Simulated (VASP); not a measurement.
# ZnO (zincblende): one r²SCAN single-point calculation in two programs

```yaml
crystal:
  lattice:
    - [0.00000, 2.27639, 2.27639]
    - [2.27639, 0.00000, 2.27639]
    - [2.27639, 2.27639, 0.00000]
  atoms:
    - { symbol: Zn, position: [0.00000, 0.00000, 0.00000] }
    - { symbol: O, position: [0.25000, 0.25000, 0.25000] }
```

The two codes use different PAW datasets and cutoffs. VASP's cell holds 18 valence electrons and the unnamed code's 18. The unnamed code's stress includes a Pulay correction; VASP's doesn't.

Cutoffs: 520 eV in VASP, 500 eV in the unnamed code. k meshes: 10×10×10 and 10×10×10.

```json
{"": "gap between bands v and c", "VASP": "1.13 eV", "unnamed code": "1.13 eV"}
{"": "least direct gap", "VASP": "1.13 eV", "unnamed code": "1.13 eV"}
{"": "pressure", "VASP": "0.9 GPa", "unnamed code": "0.0 GPa"}
```

Band v is the last that the valence electrons fill when counted band by band, and c is the next. Levels in eV from the top of v, the unnamed code:

```csv
point,v−1,v,c,c+1
Γ,0.00,0.00,1.13,14.38
X,-2.30,-2.30,5.74,9.81
W,-3.07,-2.16,7.75,9.83
K,-2.72,-1.77,7.19,9.39
L,-0.83,-0.83,6.14,8.55
```

VASP:

```tsv
point	v−1	v	c	c+1
Γ	0.00	0.00	1.13	14.35
X	-2.31	-2.31	5.71	9.78
W	-3.08	-2.16	7.73	9.82
K	-2.72	-1.77	7.17	9.37
L	-0.83	-0.83	6.12	8.55
```
